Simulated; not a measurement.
**Structure relaxation of Ta₃As**

The calculation used DFT PBE, scalar-relativistic, plane waves, PAW. Cutoff 420 eV, Γ-centred k mesh, Gaussian smearing, no spin polarisation in the final step.

The start puts Ta₃As on the TiAl3 (D0_22) structure type (I4/mmm, No. 139), with As in place of Ti, Ta in place of Al, at a guessed volume.

```xyz
4
Lattice="-1.9968 1.9968 4.4603 1.9968 -1.9968 4.4603 1.9968 1.9968 -4.4603" Properties=species:S:1:pos:R:3 pbc="T T T"
Ta    0.0000    0.0000    4.4603
Ta    1.9968    0.0000    2.2302
Ta    0.0000    1.9968    2.2302
As    0.0000    0.0000    0.0000
```

Cell and atoms relax at zero pressure; the relaxation can't lower the symmetry of the start.

The zero of energy is the elements' standard structures at the same level; no fitted shifts are applied.

(1) Which crystal results?

(2) What are its volume, energy, density and gap?

## Answers

(1) It keeps I4/mmm (No. 139). The result has the TiAl3 (D0_22) structure. Conventional cell: a = 3.958 Å, c = 8.928 Å. Around Ta on Wyckoff site b (1 atom of the primitive cell) lie 4 As at 2.80 Å and 8 Ta at 2.98 Å; around Ta on Wyckoff site d (2 atoms of the primitive cell) lie 4 Ta at 2.80 Å, 4 As at 2.98 Å and 4 Ta at 2.98 Å; As is coordinated by 4 Ta at 2.80 Å and 8 Ta at 2.98 Å.

```
Ta As
1.0
    -1.97895    1.97895    4.46403
     1.97895   -1.97895    4.46403
     1.97895    1.97895   -4.46403
Ta As
3 1
Direct
  0.50000 0.50000 0.00000
  0.25000 0.75000 0.50000
  0.75000 0.25000 0.50000
  0.00000 0.00000 0.00000
```

(2) The volume per atom is 17.48 Å³. The density is 14.67 g/cm³. The energy over the elements is 0.02 eV/atom and the gap on the 16×16×16 mesh is 0 eV (a metal).

The final run used a 16×16×16 mesh on its 4-atom cell and 0.10 eV smearing. For metals, differences of a few meV/atom aren't resolved. Spin–orbit coupling is left out. Symmetry constrained the relaxation, so the result can be a saddle point.

Cost: 2 runs of about 6.1 core-minutes in all, on Intel Xeon Platinum 8259CL (Skylake/Cascade Lake) (shared hosts).